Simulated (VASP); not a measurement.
## CsI in VASP 6.6.1, single-point calculation

INCAR

```
ISIF = 2
ISMEAR = 0
IBRION = -1
LASPH = .TRUE.
ENCUT = 520
NELM = 120
LWAVE = .FALSE.
NSW = 0
EDIFF = 1E-8
GGA = PS
LCHARG = .FALSE.
LREAL = .FALSE.
NBANDS = 15
PREC = Accurate
SIGMA = 0.01
```

KPOINTS

```
KPOINTS created by Atomic Simulation Environment
0
Monkhorst-Pack
8 8 8
0 0 0
```

POSCAR

```
Cs I
 1.0000000000000000
     0.0000000000000000    3.8932108409122783    3.8932108409122783
     3.8932108409122783   -0.0000000000000000    3.8932108409122783
     3.8932108409122783    3.8932108409122783   -0.0000000000000000
 Cs  I
   1   1
Cartesian
  0.0000000000000000 -0.0000000000000000 -0.0000000000000000
  3.8932108409122783  3.8932108409122783  3.8932108409122783
```

The recommended PBE PAW datasets give the neutral cell 16 valence electrons.

Command

```
mpirun -np 1 vasp_std
```

How does this run end, and what does it give?

It converged. Results: gap between bands v and c on the k mesh 3.89 eV; least direct gap on the k mesh 3.89 eV; pressure -0.5 GPa. Band v is the last that the valence electrons fill when counted band by band, and c is the next.

OSZICAR

```
N       E                     dE             d eps       ncg     rms          rms(c)
DAV:   1     0.897516733165E+02    0.89752E+02   -0.57910E+03  1800   0.852E+02
DAV:   2     0.279236401118E+01   -0.86959E+02   -0.78623E+02  2653   0.136E+02
DAV:   3    -0.575687860618E+01   -0.85492E+01   -0.85127E+01  2367   0.479E+01
DAV:   4    -0.589314041186E+01   -0.13626E+00   -0.13624E+00  2287   0.734E+00
DAV:   5    -0.589480658931E+01   -0.16662E-02   -0.16661E-02  2492   0.819E-01    0.140E+00
DAV:   6    -0.575982646734E+01    0.13498E+00   -0.14474E-01  2269   0.155E+00    0.959E-01
DAV:   7    -0.574573495230E+01    0.14092E-01   -0.11026E-01  2395   0.136E+00    0.581E-01
DAV:   8    -0.575703962193E+01   -0.11305E-01   -0.13682E-02  1863   0.595E-01    0.743E-02
DAV:   9    -0.575780373868E+01   -0.76412E-03   -0.14460E-03  2423   0.173E-01    0.536E-02
DAV:  10    -0.575803048157E+01   -0.22674E-03   -0.29803E-04  1877   0.858E-02    0.361E-02
DAV:  11    -0.575803377616E+01   -0.32946E-05   -0.60775E-05  2353   0.345E-02    0.774E-03
DAV:  12    -0.575804066708E+01   -0.68909E-05   -0.10895E-05  1954   0.181E-02    0.694E-03
DAV:  13    -0.575804094651E+01   -0.27943E-06   -0.10137E-06  2423   0.451E-03    0.220E-03
DAV:  14    -0.575804107407E+01   -0.12757E-06   -0.15890E-07  1975   0.214E-03    0.996E-04
DAV:  15    -0.575804111639E+01   -0.42315E-07   -0.42782E-08  2206   0.956E-04    0.137E-04
DAV:  16    -0.575804111263E+01    0.37562E-08   -0.17156E-09  1817   0.215E-04
   1 F= -.57580411E+01 E0= -.57580411E+01  d E =-.266858E-51
```

The shifted mesh misses Γ, so a band edge there is missed.

On sound settings PBEsol gives a gap of 3.79 eV on its mesh and a pressure of -0.5 GPa for the intended cell.

The VASP run behind this (2 atoms in its input) took 2.3 min (wall time) on one MPI rank of Intel Xeon Platinum 8488C. The host was shared, so the time is rough.
